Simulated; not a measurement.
Calculated quadrupolar parameters for Cs₂TiI₆O₁₈

The cell is a diffraction structure from the COD, ions relaxed with PBE at fixed cell.

Space group R-3:H (No. 148); a = 11.6726, c = 11.6399 Å, γ = 120.00°.

| site | Wyckoff | site symmetry | x | y | z |
| --- | --- | --- | --- | --- | --- |
| Cs | 6c | 3. | 0.0000 | 0.0000 | 0.1643 |
| Ti | 3b | -3. | 0.0000 | 0.0000 | 0.5000 |
| I | 18f | 1 | 0.3106 | 0.0477 | 0.3916 |
| O10 | 18f | 1 | 0.1491 | 0.0471 | 0.3964 |
| O16 | 18f | 1 | 0.3695 | 0.1288 | 0.5315 |
| O22 | 18f | 1 | 0.3916 | 0.1897 | 0.2960 |

One atom of each set is listed; the run and its k-mesh use a cell of 27 atoms with edges of 7.78, 7.78, 7.78 Å.

Method: Kohn–Sham DFT, r2SCAN, plane waves and PAW, scalar-relativistic, 500 eV cutoff, Γ-centred 3×3×3 k-points, Fermi–Dirac smearing 0.02 eV.

Conventions: |V_zz| ≥ |V_yy| ≥ |V_xx|, η = (V_xx − V_yy)/V_zz, C_Q = eQV_zz/h.

¹³³Cs: I = 7/2, Q = -3.430 mb; ⁴⁷Ti: I = 5/2, Q = 302.0 mb; ¹²⁷I: I = 5/2, Q = -688.2 mb; ¹⁷O: I = 5/2, Q = -25.58 mb. Quadrupole moments are those of Pyykkö's year-2017 table.

```tsv
site	atoms	first shell	V_zz (10²¹ V/m²)	η	C_Q (MHz)
Cs	2	12 O at 3.10–3.64 Å; also 1 Cs at 3.82 Å	3.63	0.00	-0.301
Ti	1	6 O at 1.96 Å	-0.35	0.00	-2.57
I	6	3 O at 1.82–1.88 Å	-54.3	0.35	904
O10	6	1 I at 1.88 Å, 1 Ti at 1.96 Å, angle 140°; also 1 Cs at 3.11 Å	13.34	0.10	-8.25
O16	6	1 I at 1.84 Å; also 2 I at 2.69–3.08 Å, 1 Cs at 3.10 Å	14.40	0.09	-8.90
O22	6	1 I at 1.82 Å; also 1 I at 2.57 Å, 1 Cs at 3.15 Å	16.17	0.08	-10.0
```

An axis of threefold or higher order runs through Cs and Ti, so V_zz lies along it and η is zero. At O16 and O22 V_zz points along its bond to I (within 5°) in each case. At I V_zz stands upright on the plane through its three neighbours (within 11°).

The largest force is 0.9 eV/Å, so the atoms aren't at the calculated equilibrium and relaxing them would move these values. Without spin–orbit coupling the gradients at and beside I can be off by some per cent, at some sites by more. With these PAW files V_zz is typically within 2 to 3 % of all-electron values, but misses above 10 % occur on I.

Hardware: 2 threads of Arm Neoverse V2 (aarch64; 8 cores open to the job, memory cap 5.0 GiB, no GPU), a shared host with a load of 0.2 a core. Wall time 46 s, CPU time 90 s, peak memory 2.2 GiB.
